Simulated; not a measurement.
Ta₃PbO: competing structures

Computed with DFT PBE, scalar-relativistic, plane waves, PAW. All cells share a 420 eV cutoff and Γ-centred k meshes spaced at most about 0.3 Å⁻¹ (about 0.25 or finer for metals, 2π included). Spin is collinear in cells that carry moments; the others ran without spin or lost their moments.

Energies over the elements count from the elements' standard structures at the same level (O₂ as a molecule), with no fitted energy shifts.

All energies are static (0 K, no zero-point motion). Larger cells and other orderings weren't all tried, so the list isn't exhaustive. Spin–orbit coupling, which can matter for Pb and Ta, is left out. A magnetic state wasn't ruled out in cells without spin, among them Pm-3m at 16.4 Å³/atom, P6/mmm at 23.5 Å³/atom, P6/mmm at 24.5 Å³/atom, Pm-3m at 27.3 Å³/atom. The magnetic state reached may not be the lowest.

Invented guesses were relaxed alike, and ends that match in structure, energy and magnetic state were merged. ΔE counts from the first row. Coordination counts Pb or Ta atoms around O (for each partner element, those within 1.25 times its shortest distance or 1.15 times the sum of covalent radii, where it is the nearest in units of that sum or under 1.3; the shortest distance is added where it is long for a bond). The ends were matched against large subsets of the Crystallography Open Database and the Materials Project, so a missing match doesn't prove that a structure is unreported.

| # | reached from | type and space group | atoms | Å³/atom | coordination | ΔE (meV/atom) | gap on mesh (eV) | moments | in databases |
| --- | --- | --- | --- | --- | --- | --- | --- | --- | --- |
| 1 | random cell | antiperovskite, Pm-3m (No. 221) | 5 | 16.4 | O 6 | 0 | 0.00 | none | no match |
| 2 | random cell | P6/mmm (No. 191) | 5 | 23.5 | O 8 | 1302 | 0.00 | none | no match |
| 3 | random cell | P6/mmm (No. 191) | 5 | 24.5 | O 2 | 1917 | 0.00 | none | no match |
| 4 | random cell | P4/mmm (No. 123) | 5 | 27.3 | O 4 | 2358 | 0.00 | parallel, 0.8 μB, with smaller opposite ones on Ta | no match |
| 5 | Sc3BPb type (Pm-3m) | antiperovskite, Pm-3m (No. 221) | 5 | 27.6 | O 12 from 3.7 Å | 3292 | 0.00 | parallel, 1.0 μB | no match |
| 6 | RbCuBr3 type (Pm-3m) | antiperovskite, Pm-3m (No. 221) | 5 | 27.3 | O 12 from 3.6 Å | 3309 | 0.00 | none | no match |

The lowest: Space group Pm-3m (No. 221), cubic, a = 4.343 Å. Ta has 2 O at 2.17 Å, 4 Pb at 3.07 Å and 8 Ta at 3.07 Å; around Pb lie 12 Ta at 3.07 Å; around O lie 6 Ta at 2.17 Å. Its energy over the elements is −0.24 eV/atom. A negative formation energy is needed for stability but isn't enough: competing phases decide. An observed structure of this formula, if there is one, may be missing.

```xyz
5
Lattice="4.3434 0.0000 0.0000 0.0000 4.3434 0.0000 0.0000 0.0000 4.3434" Properties=species:S:1:pos:R:3 pbc="T T T"
Ta    2.1717    0.0000    0.0000
Ta    0.0000    2.1717    0.0000
Ta    0.0000    0.0000    2.1717
Pb    2.1717    2.1717    2.1717
O     0.0000    0.0000    0.0000
```

The second: Space group P6/mmm (No. 191), hexagonal, a = 5.189 Å, c = 5.043 Å. Ta is surrounded by 4 Ta at 2.59 Å and 2 O at 2.59 Å; Pb is surrounded by 2 O at 2.52 Å; around O lie 2 Pb at 2.52 Å and 6 Ta at 2.59 Å. Counting Pb or Ta atoms around O, the first has O 6 and the second has O 8. Cells relaxed within their symmetry can be saddle points.

```cif
data_structure
_symmetry_space_group_name_H-M 'P 1'
_symmetry_Int_Tables_number 1
_cell_length_a 5.1886
_cell_length_b 5.1886
_cell_length_c 5.0429
_cell_angle_alpha 90.000
_cell_angle_beta 90.000
_cell_angle_gamma 120.000
_cell_volume 117.57
loop_
_atom_site_label
_atom_site_type_symbol
_atom_site_fract_x
_atom_site_fract_y
_atom_site_fract_z
_atom_site_occupancy
Ta1 Ta 0.50000 0.00000 0.00000 1
Ta2 Ta 0.00000 0.50000 0.00000 1
Ta3 Ta 0.50000 0.50000 0.00000 1
Pb1 Pb 0.00000 0.00000 0.50000 1
O1 O 0.00000 0.00000 0.00000 1
```

Some structure types and database cells were kept out of the candidates from the start, so a known form may be missing.
